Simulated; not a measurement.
Level of theory: DFT PBE, scalar-relativistic, plane waves, PAW. All cells share a 420 eV cutoff and Γ-centred k meshes spaced about 0.3 Å⁻¹ or finer (0.25 for metals, 2π included). No spin polarisation.

These are static total energies at zero pressure.

Two forms of Zr2Nb2F3 were relaxed alike.

1.

```
CELL_PARAMETERS angstrom
2.44697 1.41276 4.90986
-2.44697 1.41276 4.90986
0.00000 -2.82552 4.90986
ATOMIC_POSITIONS crystal
Zr 0.00000 0.00000 0.00000
Zr 0.50000 0.50000 0.50000
Nb 0.29979 0.29979 0.29979
Nb 0.70021 0.70021 0.70021
F 0.00000 0.00000 0.50000
F 0.50000 0.00000 0.00000
F 0.00000 0.50000 0.00000
```

2.

```
CELL_PARAMETERS angstrom
4.92527 0.00000 0.00000
-2.46264 4.26541 0.00000
0.00000 0.00000 5.78918
ATOMIC_POSITIONS crystal
Zr 0.33333 0.66667 0.63440
Zr 0.00000 0.00000 0.94927
Nb 0.66667 0.33333 0.95383
Nb 0.33333 0.66667 0.09980
F 0.83322 0.16678 0.64265
F 0.83322 0.66644 0.64265
F 0.33356 0.16678 0.64265
```

Question: Which is lower in energy, and by how much?

Answer: Cell 1 is lower, by 151 meV/atom. Cell 1 has space group R-3m (No. 166), 14.5 Å³/atom and no gap on its mesh; cell 2 has space group P3m1 (No. 156), 17.4 Å³/atom and no gap. Counting F atoms around Nb and Zr (those within 1.25 times the shortest such distance or 1.15 times the sum of covalent radii; a plus sign parts nearer from farther groups; the shortest distance is added where it is long for a bond; a slash parts the counts of unlike sites), cell 1 has Zr 6/6 from 2.8 Å, Nb 3 and cell 2 has Zr 3/6, Nb 3/6+6 from 3.6 Å. The denser one is the lower, and pressure would at first widen the difference. In cell 1, Zr on its first site has 6 F at 2.83 Å and 6 Nb at 2.87 Å; Nb is surrounded by 3 F at 2.42 Å, 4 Zr at 2.87–2.95 Å, 3 Nb at 2.99 Å and 3 Zr at 3.44 Å; around F lie 2 Nb at 2.42 Å, 4 F at 2.45 Å, 2 Zr at 2.45 Å and 2 Zr at 2.83 Å; 1 more site not described. In cell 2, Zr on its first site is surrounded by 6 F at 2.46 Å, 1 Nb at 2.69 Å, 1 Nb at 3.09 Å, 3 Zr at 3.38 Å and 3 Nb at 3.39 Å; around Nb on its first site lie 3 F at 2.29 Å, 3 Zr at 2.84 Å, 3 Nb at 2.97 Å and 3 Zr at 3.39 Å; F has 1 Zr at 2.27 Å, 1 Nb at 2.29 Å, 4 F at 2.46 Å and 2 Zr at 2.46 Å; 2 more sites not described. Both come from trial cells of a structure search, whose lowest cell (I4/mmm, 15.3 Å³/atom) lies 0.36 eV/atom below the lower of the two.

In R-3m, P3m1 an odd number of electrons in the primitive cell allows no gap without spin; a larger cell or a magnetic state could open one. Cells relaxed within their symmetry can be saddle points. Some structure types and database cells were kept out of the candidates from the start, so a known form may be missing.

Cost: 3 of the runs behind this (PBE cell relaxation; inputs of 7 atoms) took 2.5 to 5.8 min of wall time each, on one thread of Intel Xeon Platinum 8375C (Ice Lake). Launch command: `dft run input.yaml --threads 1 --pin off --max-ram 2560MiB --backend cpu --events-out ev --progress --plain --runs-dir out`. The hosts were shared, and the program was a development build.
